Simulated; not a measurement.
These are results of an electronic-structure code, DFT PBE, scalar-relativistic, plane waves, PAW, not measurements. All cells share a 420 eV cutoff and Γ-centred k meshes spaced at most about 0.3 Å⁻¹ (about 0.25 or finer for metals, 2π included). Cells run with spin keep no moment; the others have no spin polarisation.

All energies are static (0 K, no zero-point motion).

Two forms of Ta₂TiN₃ were relaxed alike.

A.

Space group P-6m2 (No. 187). a = 2.940 Å, b = 2.940 Å, c = 8.484 Å, α = 90.00°, β = 90.00°, γ = 120.00°
| atom | site | symmetry | x | y | z |
| --- | --- | --- | --- | --- | --- |
| Ti | 1a | -6m2 | 0.0000 | 0.0000 | 0.0000 |
| Ta | 2g | 3m. | 0.0000 | 0.0000 | 0.3288 |
| N | 2i | 3m. | 0.6667 | 0.3333 | 0.8364 |
| N | 1f | -6m2 | 0.6667 | 0.3333 | 0.5000 |

B.

Space group P-62m (No. 189). a = 5.081 Å, b = 5.081 Å, c = 2.839 Å, α = 90.00°, β = 90.00°, γ = 120.00°
| atom | site | symmetry | x | y | z |
| --- | --- | --- | --- | --- | --- |
| Ti | 1b | -62m | 0.0000 | 0.0000 | 0.5000 |
| Ta | 2d | -6.. | 0.3333 | 0.6667 | 0.5000 |
| N | 3f | m2m | 0.3338 | 0.3338 | 0.0000 |

**Question.** Which arrangement of the elements on these sites is preferred, and by what margin?

**Answer.** A is lower, by 22 meV/atom. The two share one framework of sites and differ in which element sits where. A has Ti and Ta ordered on tungsten carbide sites, space group P-6m2 (No. 187), 10.6 Å³/atom and no gap on its mesh; B has Ti and Ta ordered on tungsten carbide sites, space group P-62m (No. 189), 10.6 Å³/atom and no gap. Counting N atoms around Ta and Ti (those within 1.25 times the shortest such distance or 1.15 times the sum of covalent radii), A and B both have Ta 6, Ti 6. Both come from invented guesses. The lowest form computed isn't among them: it has space group P-62m (No. 189), 11.3 Å³/atom and lies 34 meV/atom below the best shown.

The k mesh leaves some 4 meV/atom of noise in the energy of each metallic cell. These runs have no spin–orbit coupling, which can matter for Ta. Cells relaxed within their symmetry can be saddle points.
